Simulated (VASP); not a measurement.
# Native point defects of MoS2

Which native defect is cheapest in MoS2, and how does that change with the growth condition? The start is a cell from a database of measured crystal structures.

Program: VASP 6.6.1. Level of theory: PBE, no spin polarisation; plane waves and PAW (Mo, S), in the first sound run; inputs show where later runs differ. Results are calculated unless marked as measured.

The database entry behind the starting cell differs from later determinations by our own check (about 0.3 % long), so it need not match the best structure at ambient conditions.

**1. The host crystal**

The structure is hexagonal, space group P6_3/mmc (No. 194). Conventional cell: a = 3.169 Å, b = 3.169 Å, c = 12.324 Å, α = 90.00°, β = 90.00°, γ = 120.00°. Nearest to Mo lie 6 S at 2.41 Å. Nearest to S lie 3 Mo at 2.41 Å. Farther neighbours and most contacts between anions are not listed.

Structure file:

```xyz
6
Lattice="3.1690 0.0000 0.0000 -1.5845 2.7444 0.0000 0.0000 0.0000 12.3240" Properties=species:S:1:pos:R:3 pbc="T T T"
Mo    1.5845    0.9148    9.2430
Mo    0.0000    1.8296    3.0810
S     1.5845    0.9148    4.6461
S     0.0000    1.8296   10.8081
S     1.5845    0.9148    1.5159
S     0.0000    1.8296    7.6779
```

**2. The host at zero pressure**

First cell and atoms are relaxed at a raised cutoff, so that later runs start from this functional's own cell.

INCAR reads:

```
SYSTEM = MoS2
PREC = Accurate
ENCUT = 350
EDIFF = 1E-06
NELM = 120
ISMEAR = 0
SIGMA = 0.05
LREAL = .FALSE.
ALGO = Normal
GGA = PE
NBANDS = 24
LASPH = .TRUE.
LORBIT = 11
LWAVE = .FALSE.
LCHARG = .FALSE.
KPAR = 8
IBRION = 2
NSW = 40
ISIF = 3
EDIFFG = -0.02
POTIM = 0.4
```

POSCAR reads:

```
MoS2
1.0
    3.1690000000      0.0000000000      0.0000000000
   -1.5845000000      2.7444345046      0.0000000000
    0.0000000000      0.0000000000     12.3240000000
Mo S
2 4
Direct
    0.6666666667      0.3333333333      0.7500000000
    0.3333333333      0.6666666667      0.2500000000
    0.6666666667      0.3333333333      0.3770000000
    0.3333333333      0.6666666667      0.8770000000
    0.6666666667      0.3333333333      0.1230000000
    0.3333333333      0.6666666667      0.6230000000
```

KPOINTS reads:

```
Automatic mesh
0
Gamma
7 7 2
0 0 0
```

Potentials, in the order of the species: Mo and S (PBE family, release 64).

On the command line:

```console
mpirun -np 8 vasp_std
```

What it wrote:

```text
[banner, memory and clock lines left out]
running    8 mpi-ranks, on    1 nodes
 distrk:  each k-point on    1 cores,    8 groups
 distr:  one band on    1 cores,    1 groups

 POSCAR found type information on POSCAR MoS
 POSCAR found :  2 types and       6 ions
|                                                                             |
|           W    W    AA    RRRRR   N    N  II  N    N   GGGG   !!!           |
|           W    W   A  A   R    R  NN   N  II  NN   N  G    G  !!!           |
|           W    W  A    A  R    R  N N  N  II  N N  N  G       !!!           |
|           W WW W  AAAAAA  RRRRR   N  N N  II  N  N N  G  GGG   !            |
|           WW  WW  A    A  R   R   N   NN  II  N   NN  G    G                |
|           W    W  A    A  R    R  N    N  II  N    N   GGGG   !!!           |
|                                                                             |
|     For optimal performance we recommend to set                             |
|       NCORE = 2 up to number-of-cores-per-socket                            |
|     NCORE specifies how many cores store one orbital (NPAR=cpu/NCORE).      |
|     This setting can greatly improve the performance of VASP for DFT.       |
|     The default, NCORE=1 might be grossly inefficient on modern             |
|     multi-core architectures or massively parallel machines. Do your        |
|     Unfortunately you need to use the default for GW and RPA                |
|     calculations (for HF NCORE is supported but not extensively tested      |
|     yet).                                                                   |
|                                                                             |

 LDA part: xc-table for (Slater+PW92), standard interpolation
 POSCAR, INCAR and KPOINTS ok, starting setup
 FFT: planning ... GRIDC
 FFT: planning ... GRID_SOFT
 FFT: planning ... GRID
 WAVECAR not read
 entering main loop
       N       E                     dE             d eps       ncg     rms          rms(c)
DAV:   1     0.146460157521E+03    0.14646E+03   -0.13000E+04   768   0.966E+02
DAV:   2    -0.356218437883E+02   -0.18208E+03   -0.17470E+03  1064   0.225E+02
DAV:   3    -0.463796670743E+02   -0.10758E+02   -0.10688E+02  1016   0.562E+01
DAV:   4    -0.465927701439E+02   -0.21310E+00   -0.21269E+00  1024   0.836E+00
DAV:   5    -0.465979347773E+02   -0.51646E-02   -0.51630E-02  1032   0.119E+00    0.359E+01
DAV:   6    -0.443198401314E+02    0.22781E+01   -0.17401E+01   976   0.208E+01    0.138E+01
DAV:   7    -0.439175949193E+02    0.40225E+00   -0.88764E+00   992   0.174E+01    0.996E+00
DAV:   8    -0.435100803269E+02    0.40751E+00   -0.12391E+00  1032   0.646E+00    0.244E+00
DAV:   9    -0.435128543293E+02   -0.27740E-02   -0.14364E-01  1080   0.207E+00    0.698E-01
DAV:  10    -0.435086845520E+02    0.41698E-02   -0.29582E-02  1080   0.978E-01    0.289E-01
DAV:  11    -0.435087248121E+02   -0.40260E-04   -0.32565E-03  1096   0.359E-01    0.837E-02
DAV:  12    -0.435087078859E+02    0.16926E-04   -0.40061E-04  1048   0.126E-01    0.409E-02
DAV:  13    -0.435087209783E+02   -0.13092E-04   -0.48657E-05  1040   0.459E-02    0.219E-02
DAV:  14    -0.435087266375E+02   -0.56592E-05   -0.11875E-05   920   0.205E-02    0.467E-03
DAV:  15    -0.435087267336E+02   -0.96082E-07   -0.11899E-06   728   0.614E-03
   1 F= -.43508727E+02 E0= -.43508727E+02  d E =-.435087E+02
 curvature:   0.00 expect dE= 0.000E+00 dE for cont linesearch  0.000E+00
 trial: gam= 0.00000 g(F)=  0.401E-03 g(S)=  0.283E-01 ort = 0.000E+00 (trialstep = 0.100E+01)
 search vector abs. value=  0.287E-01
 bond charge predicted
       N       E                     dE             d eps       ncg     rms          rms(c)
DAV:   1    -0.435584527718E+02   -0.49726E-01   -0.14646E+00   784   0.658E+00    0.239E+00
DAV:   2    -0.435235419012E+02    0.34911E-01   -0.53684E-02   768   0.125E+00    0.117E+00
DAV:   3    -0.435124361936E+02    0.11106E-01   -0.36483E-02   776   0.838E-01    0.304E-01
DAV:   4    -0.435124247558E+02    0.11438E-04   -0.52531E-04   976   0.139E-01    0.256E-01
DAV:   5    -0.435124144766E+02    0.10279E-04   -0.31448E-04  1000   0.101E-01    0.971E-02
DAV:   6    -0.435123492484E+02    0.65228E-04   -0.34058E-04  1048   0.108E-01    0.551E-02
DAV:   7    -0.435123477590E+02    0.14893E-05   -0.12666E-05  1032   0.241E-02    0.312E-02
DAV:   8    -0.435123465706E+02    0.11884E-05   -0.11423E-05   968   0.165E-02    0.177E-02
DAV:   9    -0.435123454982E+02    0.10724E-05   -0.12986E-06   520   0.764E-03    0.129E-02
DAV:  10    -0.435123457308E+02   -0.23262E-06   -0.45070E-07   488   0.492E-03
   2 F= -.43512346E+02 E0= -.43512346E+02  d E =-.361900E-02
[... from here on, the cycles between the ionic steps are left out ...]
   3 F= -.43516822E+02 E0= -.43516822E+02  d E =-.809522E-02
   4 F= -.43525450E+02 E0= -.43525450E+02  d E =-.862757E-02
   5 F= -.43538078E+02 E0= -.43538078E+02  d E =-.212565E-01
   6 F= -.43544874E+02 E0= -.43544874E+02  d E =-.679601E-02
   7 F= -.43559865E+02 E0= -.43559865E+02  d E =-.217866E-01
   8 F= -.43569683E+02 E0= -.43569683E+02  d E =-.316046E-01
   9 F= -.43573229E+02 E0= -.43573229E+02  d E =-.354610E-02
  10 F= -.43573446E+02 E0= -.43573446E+02  d E =-.376315E-02
  11 F= -.43573542E+02 E0= -.43573542E+02  d E =-.957684E-04
 trial-energy change:   -0.000096  1 .order   -0.000230   -0.006158    0.005697
 step:   0.6154(harm=  0.6362)  dis= 0.00748  next Energy=   -43.574976 (dE=-0.153E-02)
 bond charge predicted
       N       E                     dE             d eps       ncg     rms          rms(c)
DAV:   1    -0.435832536770E+02   -0.97117E-02   -0.59575E-01   792   0.370E+00    0.793E-01
DAV:   2    -0.435772234879E+02    0.60302E-02   -0.27974E-02   792   0.977E-01    0.435E-01
DAV:   3    -0.435756330034E+02    0.15905E-02   -0.19504E-03   920   0.217E-01    0.232E-01
DAV:   4    -0.435749458573E+02    0.68715E-03   -0.23788E-03   800   0.224E-01    0.865E-02
DAV:   5    -0.435749652932E+02   -0.19436E-04   -0.15546E-04   904   0.807E-02    0.502E-02
DAV:   6    -0.435749675673E+02   -0.22741E-05   -0.85877E-05   976   0.531E-02    0.131E-02
DAV:   7    -0.435749644599E+02    0.31074E-05   -0.57952E-06   976   0.155E-02    0.674E-03
DAV:   8    -0.435749647486E+02   -0.28869E-06   -0.10857E-06   456   0.555E-03
  12 F= -.43574965E+02 E0= -.43574965E+02  d E =-.151859E-02
 curvature:  -1.90 expect dE=-0.619E-04 dE for cont linesearch -0.192E-07
 trial: gam= 0.04133 g(F)=  0.136E-04 g(S)=  0.191E-04 ort = 0.174E-04 (trialstep = 0.110E+01)
 search vector abs. value=  0.854E-04
 reached required accuracy - stopping structural energy minimisation
```

Run time: 33 s. Hardware: 8 MPI ranks of Intel Xeon 6975P-C (Granite Rapids), shared host; peak memory 1.6 GiB.

The logs omit lines about the potential files and the build; timing stands in the text.

Parts of OUTCAR (step 2):

```text
ion  position               nearest neighbor table
   1  0.667  0.333  0.750-   4 2.41   6 2.41   4 2.41   6 2.41   4 2.41   6 2.41
   2  0.333  0.667  0.250-   3 2.41   5 2.41   3 2.41   5 2.41   3 2.41   5 2.41
   3  0.667  0.333  0.377-   2 2.41   2 2.41   2 2.41
   4  0.333  0.667  0.877-   1 2.41   1 2.41   1 2.41
   5  0.667  0.333  0.123-   2 2.41   2 2.41   2 2.41
   6  0.333  0.667  0.623-   1 2.41   1 2.41   1 2.41

  LATTYP: Found a hexagonal cell.
 ALAT       =     3.1690000000
 C/A-ratio  =     3.8889239508

 Subroutine GETGRP returns: Found 24 space group operations
 (whereof 12 operations were pure point group operations)

The static configuration has the point symmetry D_3d.
 The point group associated with its full space group is D_6h.

 Found     16 irreducible k-points:

   k-points           NKPTS =     16   k-points in BZ     NKDIM =     16   number of bands    NBANDS=     24

   dimension x,y,z NGX =    20 NGY =   20 NGZ =   80
   dimension x,y,z NGXF=    40 NGYF=   40 NGZF=  160

   ENCUT  =  350.0 eV  25.72 Ry    5.07 a.u.   4.83  4.83 18.80*2*pi/ulx,y,z

   NELECT =      36.0000    total number of electrons

 k-points in reciprocal lattice and weights: Automatic mesh
   0.00000000  0.00000000  0.00000000       0.010
   0.14285714  0.00000000  0.00000000       0.061
   0.28571429  0.00000000  0.00000000       0.061
   0.42857143 -0.00000000  0.00000000       0.061
   0.14285714  0.14285714  0.00000000       0.061
   0.28571429  0.14285714  0.00000000       0.122
   0.42857143  0.14285714  0.00000000       0.061
   0.28571429  0.28571429  0.00000000       0.061
   0.00000000  0.00000000  0.50000000       0.010
[...]
0.42857143  0.14285714  0.50000000       0.061
   0.28571429  0.28571429  0.50000000       0.061

 average (electrostatic) potential at core
       1 -39.3024       2 -39.3024       3 -87.1595       4 -87.1595       5 -87.1595
       6 -87.1595

 E-fermi :   4.7184

 k-point     1 :       0.0000    0.0000    0.0000
  band No.  band energies     occupation
    ...
     14       2.6542      2.00000
     15       2.6542      2.00000
     16       3.0593      2.00000
     17       3.7829      2.00000
     18       4.5047      2.00000
     19       6.9107      0.00000
     20       6.9107      0.00000
     21       6.9205      0.00000
     22       6.9205      0.00000
     23       7.1150      0.00000
    ...

 k-point     2 :       0.1429    0.0000    0.0000
  band No.  band energies     occupation
    ...
     14       2.2297      2.00000
     15       2.8481      2.00000
     16       3.4293      2.00000
     17       3.7199      2.00000
     18       4.1148      2.00000
     19       6.4171      0.00000
     20       6.6451      0.00000
     21       6.7506      0.00000
     22       6.7939      0.00000
     23       6.8065      0.00000
    ...

 k-point     3 :       0.2857    0.0000    0.0000
  band No.  band energies     occupation
    ...
     14       2.5418      2.00000
     15       2.5659      2.00000
     16       2.8719      2.00000
     17       3.1972      2.00000
     18       3.2832      2.00000
     19       6.0998      0.00000
     20       6.3664      0.00000
     21       6.4281      0.00000
     22       6.6378      0.00000
     23       7.0575      0.00000
    ...

  Total       -0.0000001     -0.0000001     -0.0544994      0.0000000      0.0000000      0.0000000
  in kB       -0.0000017     -0.0000017     -0.7407231      0.0000000      0.0000000      0.0000000
  external PRESSURE =      -0.2469088 kB  Pullay stress =       0.0000000 kB

  energy-cutoff  :      350.00
  volume of cell :      117.88
      direct lattice vectors                 reciprocal lattice vectors
     3.181443044  0.000000000  0.000000000     0.314322773  0.181474338  0.000000000
    -1.590721522  2.755210497 -0.000000000    -0.000000000  0.362948675  0.000000000
    -0.000000000 -0.000000000 13.448299785    -0.000000000  0.000000000  0.074358842

 POSITION                                       TOTAL-FORCE (eV/Angst)
 -----------------------------------------------------------------------------------
      1.59072      0.91840     10.08622        -0.000000     -0.000000      0.000000
     -0.00000      1.83681      3.36207         0.000000      0.000000      0.000000
      1.59072      0.91840      4.92603        -0.000000     -0.000000     -0.009378
     -0.00000      1.83681     11.65018        -0.000000      0.000000     -0.009378
      1.59072      0.91840      1.79812        -0.000000     -0.000000      0.009378
     -0.00000      1.83681      8.52227         0.000000      0.000000      0.009378
 -----------------------------------------------------------------------------------
    total drift:                               -0.000000      0.000000     -0.000000

  FREE ENERGIE OF THE ION-ELECTRON SYSTEM (eV)
  ---------------------------------------------------
  free  energy   TOTEN  =       -43.5749647486 eV

  energy  without entropy=      -43.5749647486  energy(sigma->0) =      -43.57496475

 reached required accuracy - stopping structural energy minimisation

 total charge
# of ion       s       p       d       tot
------------------------------------------
    1        0.416   0.599   4.414   5.429
    2        0.416   0.599   4.414   5.429
    3        1.364   2.332   0.000   3.696
    4        1.364   2.332   0.000   3.696
    5        1.364   2.332   0.000   3.696
    6        1.364   2.332   0.000   3.696
--------------------------------------------------
tot          6.290  10.524   8.827  25.642

[... 3 further parts left out ...]
```

This run has no spin polarisation, so a moment on Mo, if there is one, isn't seen. The gap is read on the k-mesh alone, so it is an upper bound where the band edges lie off the mesh. After so large a change of volume the plane waves of the start cell no longer fit, so the final stress carries a basis-set error. The data set Mo keeps the semicore shell frozen, which is cheaper and a little less accurate. The run keeps the 24 symmetry operations of its start, so it cannot find a distortion of lower symmetry.

Relaxation path:

```
step  energy less that of the first step (eV)  largest force (eV/Å)  pressure (GPa)  volume (Å³)
   1                                   0.0000                0.0510            1.79       107.18
   2                                  -0.0036                0.4100           -1.51       109.68
   3                                  -0.0081                0.2587           -0.14       108.60
   4                                  -0.0167                0.1887           -0.13       109.26
   5                                  -0.0294                0.0255           -0.06       111.24
   6                                  -0.0361                0.0079           -0.08       111.65
   7                                  -0.0511                0.0411           -0.10       112.88
   8                                  -0.0610                0.1274            0.04       115.27
   9                                  -0.0645                0.0013            0.51       116.38
  10                                  -0.0647                0.0400            0.66       116.75
  11                                  -0.0648                0.0601           -0.68       119.01
  12                                  -0.0662                0.0094           -0.02       117.88
```

```
conventional cell, symmetrised  before   after   change
                         a (Å)   3.169   3.181   +0.4 %
                         b (Å)   3.169   3.181   +0.4 %
                         c (Å)  12.324  13.448   +9.1 %
              volume (Å³/atom)   17.86   19.65  +10.0 %
```

The atoms that moved most (Å, as changes of fractional coordinates times the final cell):

```
atom     dx     dy      dz  length
  S3  0.000  0.000  -0.144   0.144
  S5  0.000  0.000   0.144   0.144
  S6  0.000  0.000   0.144   0.144
  S4  0.000  0.000  -0.144   0.144
```

Final coordinates:

```xyz
6
Lattice="3.1814 0.0000 0.0000 -1.5907 2.7552 0.0000 0.0000 0.0000 13.4483" Properties=species:S:1:pos:R:3 pbc="T T T"
Mo    1.5907    0.9184   10.0862
Mo    0.0000    1.8368    3.3621
S     1.5907    0.9184    4.9260
S     0.0000    1.8368   11.6502
S     1.5907    0.9184    1.7981
S     0.0000    1.8368    8.5223
```

This step gave:

| Property | Result |
| --- | --- |
| electronic cycles | 110 |
| electrons | 36 |
| free energy (TOTEN) | -43.57 eV |
| Fermi energy | 4.718 eV |
| labelled metallic, from the levels on this mesh | no |
| gap on the k-mesh | 1.391 eV |
| least direct gap on the k-mesh | 2.075 eV |

The run ended after 12 ionic steps, 0.066 eV below its first step, once forces and stress met EDIFFG = -0.02.

An edge changed by 9 % against the database cell. Without a dispersion term, weakly bound directions of a crystal swell by this much or more.

(Part 1 of 25 ends here.)

[Lines on the potential files, build, host, timing and source positions are cut from VASP's logs without a mark.]

[Logs are printed without paths, hosts, clocks, repeated set-up lines and the standing remarks that a program may print on its own settings, such as how far it seeks lower states.]

[Hosts, paths, dates, database ids (printed as entryN), source tags and the programs' standing remarks are cut or masked in the printed files.]

[In band tables of VASP the shares of atoms and orbitals are scaled to a sum of 1 inside the atoms' spheres.]

[Runs that stopped without an error message from VASP are left out.]
